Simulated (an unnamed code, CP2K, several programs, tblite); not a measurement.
Energy against volume for BaTe built on the NiAs prototype, at fixed shape and fractional coordinates, computed by several methods (PBE and r2SCAN, where shown, with plane waves in the unnamed code); the cell shown is that of r2SCAN. With free coordinates or axes held, a curve is too stiff, and on another method's shape its minimum isn't the method's own volume. The symmetry is P6_3/mmc (No. 194, hexagonal); a = 4.895 Å, c = 8.584 Å in the conventional setting, 44.54 Å³ an atom. Ba has 6 Te at 3.55 Å; Te has 6 Ba at 3.55 Å. These are computed values for a spin-unpolarised cell that may be hypothetical; none is a measurement. Energies count from each curve's lowest point; fits are third-order Birch-Murnaghan.

Space group P6_3/mmc (No. 194). a = 4.895 Å, b = 4.895 Å, c = 8.584 Å, α = 90.00°, β = 90.00°, γ = 120.00°
```csv
atom,site,symmetry,x,y,z
Ba,2a,-3m.,0.0000,0.0000,0.0000
Te,2c,-6m2,0.3333,0.6667,0.2500
```

r2SCAN, on the shape of its own relaxed cell:
```
V (Å³/atom)  E (meV/atom)
     41.866         16.73
     43.202          3.95
     44.538          0.00
     45.875          3.57
     47.211         13.54
```
V₀ = 44.54 Å³ an atom and B₀ = 30 GPa.

PBE, on the shape of its own relaxed cell:
```
V (Å³/atom)  E (meV/atom)
     41.894         16.47
     43.231          4.08
     44.568          0.00
     45.905          2.99
     47.242         12.00
```
V₀ = 44.64 Å³ an atom and B₀ = 28 GPa.

GFN2-xTB (tblite), on the shape of the cell shown, as a cluster of 16 atoms at the zone centre:

| V (Å³/atom) | E (meV/atom) |
| --- | --- |
| 39.194 | 248.75 |
| 41.866 | 158.71 |
| 44.538 | 61.52 |
| 47.211 | 22.64 |
| 49.883 | 0.00 |

This method gives a far smaller gap than DFT in a full basis, or none.
The lowest point is an end point, so the minimum isn't bracketed.

PBE/DZVP (CP2K), on the shape of the cell shown:
```csv
V (Å³/atom),E (meV/atom)
39.194,105.39
41.866,30.75
44.538,0.00
47.211,1.08
49.883,25.25
```
V₀ = 45.74 Å³ an atom and B₀ = 28 GPa.

light PBE (260 eV, its own mesh), on the shape of the cell shown:

| V (Å³/atom) | E (meV/atom) |
| --- | --- |
| 40.975 | 32.38 |
| 42.757 | 20.22 |
| 44.538 | 0.00 |
| 46.320 | 13.67 |
| 48.102 | 24.06 |
| 49.883 | 58.04 |

The points scatter about a smooth fit, as a low cutoff and a light mesh can make them, so no fit is quoted.

Spin-orbit coupling is left out, which matters wherever the heavy atoms make up the band edges.

Wall-clock times, where recorded: PBE single point in the unnamed code (11 runs, 4 atoms), 0.64 to 3.1 s each on 2 threads; r2SCAN single point in the unnamed code (5 runs, 4 atoms), 6.1 to 7.3 s each on 2 threads. They ran on Arm Neoverse V2. The times give a sense of scale, and aren't a controlled comparison. The hosts were shared with other jobs. The unnamed code was a development build.
